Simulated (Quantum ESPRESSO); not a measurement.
# Ta(100) under a row of overlayers, part 7 of 8

Aim: how a monolayer of each of several elements shifts the work function of Ta(100).

Quantum ESPRESSO 7.5; plane-wave DFT, PBE, GBRV ultrasoft pseudopotentials.

So far. Step 10 (Self-consistent run, O overlayer): Inside the slab this potential holds the local part of the pseudopotentials, which can be repulsive at the nuclei; only its value in the vacuum has a meaning of its own. Step 11 (Projected density of states, O overlayer): The atomic orbitals miss 0.1 % of the occupied states; for empty states the projections can miss much more.

## Step 12: Relaxation with pw.x, S overlayer

System of this step: Ta(100), 5 layers, one monolayer of S on hollow sites. The cell holds 6 atoms: 5 Ta and 1 S. Its edges and angles: a = 3.310 Å, b = 3.310 Å, c = 25.620 Å, α = 90.0°, β = 90.0°, γ = 90.0°. It derives from Ta. Vacuum lies along c.

S.relax.in

```
&control
  prefix = 'S.relax'
  outdir = './out'
  pseudo_dir = './pseudo'
  nstep = 40
  forc_conv_thr = 0.001
  calculation = 'relax'
/
&system
  ibrav = 0
  nat = 6
  ntyp = 2
  ecutwfc = 40
  ecutrho = 200
  occupations = 'smearing'
  smearing = 'mv'
  degauss = 0.02
/
&electrons
  conv_thr = 1e-07
  mixing_beta = 0.4
  electron_maxstep = 120
  mixing_mode = 'local-TF'
/
&ions
/
ATOMIC_SPECIES
  Ta  180.9479  ta_pbe_v1.uspp.F.UPF
  S   32.0600  s_pbe_v1.4.uspp.F.UPF
CELL_PARAMETERS angstrom
  3.31000000000000 0.00000000000000 0.00000000000000
  0.00000000000000 3.31000000000000 0.00000000000000
  0.00000000000000 0.00000000000000 25.62000000000000
ATOMIC_POSITIONS crystal
  Ta  0.000000000000 0.000000000000 0.323965651835 0 0 0
  Ta  0.500000000000 0.500000000000 0.388563622170 0 0 0
  Ta  0.000000000000 0.000000000000 0.453161592506 0 0 0
  Ta  0.500000000000 0.500000000000 0.517759562842
  Ta  0.000000000000 0.000000000000 0.582357533177
  S   0.500000000000 0.500000000000 0.638710477979
K_POINTS automatic
  8 8 1 0 0 0
```

The run is started by

```console
OMP_NUM_THREADS=1 mpirun -n 4 pw.x -nk 4 -in S.relax.in > S.relax.out
```

The program printed:

```text
[banner, memory and clock lines left out]
Program PWSCF v.7.5 starts
[...]
Message from routine setup:
[...]
number of electrons       =        71.00
     number of Kohn-Sham states=           43
     kinetic-energy cutoff     =      40.0000  Ry
     charge density cutoff     =     200.0000  Ry
[...]
number of k points=    15  Marzari-Vanderbilt smearing, width (Ry)=  0.0200
[...]
Dense  grid:    90381 G-vectors     FFT dimensions: (  30,  30, 225)
[...]
negative rho (up, down):  4.732E-01 0.000E+00
     Starting wfcs are   69 randomized atomic wfcs
[...]
negative rho (up, down):  4.769E-01 0.000E+00
[...]
estimated scf accuracy    <       4.13661928 Ry
[...]
negative rho (up, down):  4.877E-01 0.000E+00
[...]
estimated scf accuracy    <       2.15274522 Ry
[...]
negative rho (up, down):  4.869E-01 0.000E+00
[...]
estimated scf accuracy    <       2.53852241 Ry
[...]
negative rho (up, down):  4.859E-01 0.000E+00
[...]
estimated scf accuracy    <       1.15571873 Ry
[...]
negative rho (up, down):  4.915E-01 0.000E+00
[...]
estimated scf accuracy    <       1.24791921 Ry
[...]
negative rho (up, down):  4.922E-01 0.000E+00
[...]
estimated scf accuracy    <       0.93694940 Ry
[...]
negative rho (up, down):  4.909E-01 0.000E+00
[...]
estimated scf accuracy    <       0.26269188 Ry
[...]
negative rho (up, down):  4.925E-01 0.000E+00
[...]
estimated scf accuracy    <       0.15455817 Ry
[...]
negative rho (up, down):  4.928E-01 0.000E+00
[...]
estimated scf accuracy    <       0.01238900 Ry
[...]
negative rho (up, down):  4.917E-01 0.000E+00
[...]
estimated scf accuracy    <       0.00911487 Ry
[...]
negative rho (up, down):  4.921E-01 0.000E+00
[...]
estimated scf accuracy    <       0.02299745 Ry
[...]
negative rho (up, down):  4.920E-01 0.000E+00
[...]
estimated scf accuracy    <       0.01070021 Ry
[...]
negative rho (up, down):  4.952E-01 0.000E+00
[...]
estimated scf accuracy    <       0.00200184 Ry
[...]
negative rho (up, down):  4.948E-01 0.000E+00
[...]
estimated scf accuracy    <       0.00293144 Ry
[...]
negative rho (up, down):  4.957E-01 0.000E+00
[...]
estimated scf accuracy    <       0.00265935 Ry
[...]
negative rho (up, down):  4.943E-01 0.000E+00
[...]
estimated scf accuracy    <       0.00047059 Ry
[...]
negative rho (up, down):  4.934E-01 0.000E+00
[...]
estimated scf accuracy    <       0.00035107 Ry
[...]
negative rho (up, down):  4.931E-01 0.000E+00
[...]
estimated scf accuracy    <       0.00003506 Ry
[...]
negative rho (up, down):  4.931E-01 0.000E+00
[...]
estimated scf accuracy    <       0.00000444 Ry
[...]
negative rho (up, down):  4.931E-01 0.000E+00
[...]
estimated scf accuracy    <       0.00000080 Ry
[...]
negative rho (up, down):  4.931E-01 0.000E+00
[...]
estimated scf accuracy    <       0.00000076 Ry
[...]
negative rho (up, down):  4.931E-01 0.000E+00
[...]
estimated scf accuracy    <       0.00000020 Ry
[...]
negative rho (up, down):  4.930E-01 0.000E+00
[...]
the Fermi energy is     4.0853 ev
!    total energy              =    -733.44490330 Ry
     estimated scf accuracy    <       0.00000003 Ry
     smearing contrib. (-TS)   =       0.00195921 Ry
     internal energy E=F+TS    =    -733.44686251 Ry
[...]
one-electron contribution =   -5499.64035955 Ry
     hartree contribution      =    2748.71170894 Ry
     xc contribution           =    -219.31015965 Ry
     ewald contribution        =    2236.79194776 Ry
     convergence has been achieved in  23 iterations
     negative rho (up, down):  4.930E-01 0.000E+00
[...]
Total force =     0.112940     Total SCF correction =     0.000451
[...]
negative rho (up, down):  4.900E-01 0.000E+00
[...]
negative rho (up, down):  4.899E-01 0.000E+00
[...]
estimated scf accuracy    <       0.00760379 Ry
[...]
negative rho (up, down):  4.896E-01 0.000E+00
[...]
estimated scf accuracy    <       0.00324518 Ry
[...]
negative rho (up, down):  4.894E-01 0.000E+00
[...]
estimated scf accuracy    <       0.00041084 Ry
[...]
negative rho (up, down):  4.893E-01 0.000E+00
[...]
estimated scf accuracy    <       0.00007064 Ry
[...]
negative rho (up, down):  4.893E-01 0.000E+00
[...]
estimated scf accuracy    <       0.00001554 Ry
[...]
negative rho (up, down):  4.893E-01 0.000E+00
[...]
estimated scf accuracy    <       0.00000611 Ry
[...]
negative rho (up, down):  4.894E-01 0.000E+00
[...]
estimated scf accuracy    <       0.00000377 Ry
[...]
negative rho (up, down):  4.895E-01 0.000E+00
[...]
estimated scf accuracy    <       0.00000162 Ry
[...]
negative rho (up, down):  4.895E-01 0.000E+00
[...]
estimated scf accuracy    <       0.00000067 Ry
[...]
negative rho (up, down):  4.896E-01 0.000E+00
[...]
estimated scf accuracy    <       0.00000028 Ry
[...]
negative rho (up, down):  4.896E-01 0.000E+00
[...]
estimated scf accuracy    <       0.00000010 Ry
[...]
negative rho (up, down):  4.896E-01 0.000E+00
[...]
the Fermi energy is     4.1696 ev
!    total energy              =    -733.45660574 Ry
     estimated scf accuracy    <       0.00000003 Ry
     smearing contrib. (-TS)   =       0.00137573 Ry
     internal energy E=F+TS    =    -733.45798147 Ry
[...]
one-electron contribution =   -5494.59405052 Ry
     hartree contribution      =    2746.29247226 Ry
     xc contribution           =    -219.32789880 Ry
     ewald contribution        =    2234.17149559 Ry
     convergence has been achieved in  12 iterations
     negative rho (up, down):  4.896E-01 0.000E+00
[...]
Total force =     0.094250     Total SCF correction =     0.000605
[...]
WARNING: bfgs curvature condition failed, Theta= 0.962
[...]
negative rho (up, down):  4.907E-01 0.000E+00
[...]
negative rho (up, down):  4.905E-01 0.000E+00
[...]
estimated scf accuracy    <       0.00505305 Ry
[...]
negative rho (up, down):  4.904E-01 0.000E+00
[...]
estimated scf accuracy    <       0.00220130 Ry
[...]
negative rho (up, down):  4.902E-01 0.000E+00
[...]
estimated scf accuracy    <       0.00051222 Ry
[...]
negative rho (up, down):  4.901E-01 0.000E+00
[...]
estimated scf accuracy    <       0.00005334 Ry
[...]
negative rho (up, down):  4.901E-01 0.000E+00
[...]
estimated scf accuracy    <       0.00001557 Ry
[...]
ewald contribution        =    2231.41754251 Ry
     convergence has been achieved in  12 iterations
     negative rho (up, down):  4.961E-01 0.000E+00
[...]
Total force =     0.039244     Total SCF correction =     0.000415
[...]
negative rho (up, down):  4.935E-01 0.000E+00
[...]
negative rho (up, down):  4.934E-01 0.000E+00
[...]
estimated scf accuracy    <       0.00555097 Ry
[...]
negative rho (up, down):  4.932E-01 0.000E+00
[...]
estimated scf accuracy    <       0.00095355 Ry
[...]
negative rho (up, down):  4.930E-01 0.000E+00
[...]
estimated scf accuracy    <       0.00046685 Ry
[...]
negative rho (up, down):  4.929E-01 0.000E+00
[...]
estimated scf accuracy    <       0.00006244 Ry
[...]
negative rho (up, down):  4.929E-01 0.000E+00
[...]
estimated scf accuracy    <       0.00001544 Ry
[...]
negative rho (up, down):  4.928E-01 0.000E+00
[...]
estimated scf accuracy    <       0.00000401 Ry
[...]
negative rho (up, down):  4.929E-01 0.000E+00
[...]
estimated scf accuracy    <       0.00000213 Ry
[...]
negative rho (up, down):  4.929E-01 0.000E+00
[...]
estimated scf accuracy    <       0.00000144 Ry
[...]
negative rho (up, down):  4.930E-01 0.000E+00
[...]
estimated scf accuracy    <       0.00000045 Ry
[...]
negative rho (up, down):  4.931E-01 0.000E+00
[...]
estimated scf accuracy    <       0.00000010 Ry
[...]
negative rho (up, down):  4.931E-01 0.000E+00
[...]
estimated scf accuracy    <       0.00000006 Ry
[...]
negative rho (up, down):  4.931E-01 0.000E+00
[...]
the Fermi energy is     4.3664 ev
!    total energy              =    -733.47938593 Ry
     estimated scf accuracy    <       0.00000001 Ry
     smearing contrib. (-TS)   =       0.00124372 Ry
     internal energy E=F+TS    =    -733.48062965 Ry
[...]
one-electron contribution =   -5493.43624542 Ry
     hartree contribution      =    2745.95513969 Ry
     xc contribution           =    -219.43919819 Ry
     ewald contribution        =    2233.43967427 Ry
     convergence has been achieved in  12 iterations
     negative rho (up, down):  4.931E-01 0.000E+00
[...]
Total force =     0.021347     Total SCF correction =     0.000262
[...]
negative rho (up, down):  4.946E-01 0.000E+00
[...]
negative rho (up, down):  4.946E-01 0.000E+00
[...]
estimated scf accuracy    <       0.00022214 Ry
[...]
negative rho (up, down):  4.947E-01 0.000E+00
[...]
estimated scf accuracy    <       0.00005271 Ry
[...]
negative rho (up, down):  4.948E-01 0.000E+00
[...]
estimated scf accuracy    <       0.00000925 Ry
[...]
negative rho (up, down):  4.948E-01 0.000E+00
[...]
estimated scf accuracy    <       0.00000230 Ry
[...]
negative rho (up, down):  4.948E-01 0.000E+00
[...]
estimated scf accuracy    <       0.00000095 Ry
[...]
negative rho (up, down):  4.948E-01 0.000E+00
[...]
estimated scf accuracy    <       0.00000041 Ry
[...]
negative rho (up, down):  4.948E-01 0.000E+00
[...]
estimated scf accuracy    <       0.00000014 Ry
[...]
negative rho (up, down):  4.948E-01 0.000E+00
[...]
estimated scf accuracy    <       0.00000013 Ry
[...]
negative rho (up, down):  4.948E-01 0.000E+00
[...]
the Fermi energy is     4.3608 ev
!    total energy              =    -733.47977706 Ry
     estimated scf accuracy    <       0.00000001 Ry
     smearing contrib. (-TS)   =       0.00115590 Ry
     internal energy E=F+TS    =    -733.48093295 Ry
[...]
one-electron contribution =   -5498.59514868 Ry
     hartree contribution      =    2748.52662348 Ry
     xc contribution           =    -219.43803686 Ry
     ewald contribution        =    2236.02562912 Ry
     convergence has been achieved in   9 iterations
     negative rho (up, down):  4.948E-01 0.000E+00
[...]
Total force =     0.017710     Total SCF correction =     0.000137
[...]
negative rho (up, down):  4.958E-01 0.000E+00
[...]
negative rho (up, down):  4.959E-01 0.000E+00
[...]
estimated scf accuracy    <       0.00029047 Ry
[...]
negative rho (up, down):  4.960E-01 0.000E+00
[...]
estimated scf accuracy    <       0.00007266 Ry
[...]
negative rho (up, down):  4.960E-01 0.000E+00
[...]
estimated scf accuracy    <       0.00000615 Ry
[...]
negative rho (up, down):  4.960E-01 0.000E+00
[...]
estimated scf accuracy    <       0.00000130 Ry
[...]
negative rho (up, down):  4.960E-01 0.000E+00
[...]
estimated scf accuracy    <       0.00000070 Ry
[...]
negative rho (up, down):  4.960E-01 0.000E+00
[...]
estimated scf accuracy    <       0.00000008 Ry
[...]
negative rho (up, down):  4.960E-01 0.000E+00
[...]
estimated scf accuracy    <       0.00000003 Ry
[...]
negative rho (up, down):  4.960E-01 0.000E+00
[...]
estimated scf accuracy    <       0.00000003 Ry
[...]
negative rho (up, down):  4.960E-01 0.000E+00
[...]
estimated scf accuracy    <       0.00000003 Ry
[...]
negative rho (up, down):  4.960E-01 0.000E+00
[...]
estimated scf accuracy    <          4.8E-09 Ry
[...]
negative rho (up, down):  4.960E-01 0.000E+00
[...]
the Fermi energy is     4.3552 ev
!    total energy              =    -733.48020723 Ry
     estimated scf accuracy    <          3.1E-10 Ry
     smearing contrib. (-TS)   =       0.00111346 Ry
     internal energy E=F+TS    =    -733.48132070 Ry
[...]
one-electron contribution =   -5506.66147239 Ry
     hartree contribution      =    2752.55964324 Ry
     xc contribution           =    -219.44235590 Ry
     ewald contribution        =    2240.06286435 Ry
     convergence has been achieved in  11 iterations
     negative rho (up, down):  4.960E-01 0.000E+00
[...]
Total force =     0.015526     Total SCF correction =     0.000010
[...]
negative rho (up, down):  4.958E-01 0.000E+00
[...]
negative rho (up, down):  4.959E-01 0.000E+00
[...]
estimated scf accuracy    <       0.00069626 Ry
[...]
negative rho (up, down):  4.961E-01 0.000E+00
[...]
estimated scf accuracy    <       0.00017677 Ry
[...]
negative rho (up, down):  4.961E-01 0.000E+00
[...]
estimated scf accuracy    <       0.00001140 Ry
[...]
negative rho (up, down):  4.961E-01 0.000E+00
[...]
estimated scf accuracy    <       0.00000297 Ry
[...]
negative rho (up, down):  4.961E-01 0.000E+00
[...]
estimated scf accuracy    <       0.00000132 Ry
[...]
negative rho (up, down):  4.961E-01 0.000E+00
[...]
estimated scf accuracy    <       0.00000006 Ry
[...]
negative rho (up, down):  4.961E-01 0.000E+00
[...]
estimated scf accuracy    <       0.00000002 Ry
[...]
negative rho (up, down):  4.961E-01 0.000E+00
[...]
estimated scf accuracy    <       0.00000004 Ry
[...]
negative rho (up, down):  4.961E-01 0.000E+00
[...]
the Fermi energy is     4.3494 ev
!    total energy              =    -733.48083421 Ry
     estimated scf accuracy    <          3.7E-09 Ry
     smearing contrib. (-TS)   =       0.00108299 Ry
     internal energy E=F+TS    =    -733.48191720 Ry
[...]
one-electron contribution =   -5520.67545859 Ry
     hartree contribution      =    2759.56899846 Ry
     xc contribution           =    -219.45271339 Ry
     ewald contribution        =    2247.07725631 Ry
     convergence has been achieved in   9 iterations
     negative rho (up, down):  4.961E-01 0.000E+00
[...]
Total force =     0.013570     Total SCF correction =     0.000152
[...]
negative rho (up, down):  4.923E-01 0.000E+00
[...]
negative rho (up, down):  4.925E-01 0.000E+00
[...]
estimated scf accuracy    <       0.00196523 Ry
[...]
negative rho (up, down):  4.927E-01 0.000E+00
[...]
estimated scf accuracy    <       0.00044519 Ry
[...]
negative rho (up, down):  4.927E-01 0.000E+00
[...]
estimated scf accuracy    <       0.00002253 Ry
[...]
negative rho (up, down):  4.927E
```

Run time: 8.9 min. Hardware: 4 MPI ranks of Arm Neoverse V1, shared host; peak memory 1.1 GiB.

The steps of the relaxation:

| step | energy less that of the first step (eV) | largest force (eV/Å) |
| --- | --- | --- |
| 1 | 0.0000 | 2.2897 |
| 2 | -0.1592 | 1.9978 |
| 3 | -0.2950 | 1.6336 |
| 4 | -0.4258 | 0.9665 |
| 5 | -0.4692 | 0.5222 |
| 6 | -0.4745 | 0.3915 |
| 7 | -0.4803 | 0.2879 |
| 8 | -0.4889 | 0.2497 |
| 9 | -0.5000 | 0.2316 |
| 10 | -0.5107 | 0.2358 |
| 11 | -0.5140 | 0.1730 |
| 12 | -0.5153 | 0.0987 |
| 13 | -0.5157 | 0.0103 |

The atoms that moved most (Å):

```
atom     dx     dy      dz  length
  S6  0.000  0.000  -0.386   0.386
 Ta5  0.000  0.000   0.014   0.014
 Ta4  0.000  0.000  -0.013   0.013
```

The relaxation lowers the energy by 86 meV an atom. On the free atoms the largest force ends at 0.010 eV/Å.

This step gave:

| Property | Result |
| --- | --- |
| free energy | -9979.5420 eV |
| Fermi energy | 4.345 eV |

[end of part 7 of 8]

[Logs are printed without paths, hosts, clocks, repeated set-up lines and the standing remarks that a program may print on its own settings, such as how far it seeks lower states.]

[Hosts, paths, dates, database ids (printed as entryN), source tags and the programs' standing remarks are cut or masked in the printed files.]

[Maps of the electrostatic potential energy from the unnamed code leave out the sawtooth potential of an applied field or a dipole correction, so their vacuum need not be flat; planar profiles and work functions include it.]
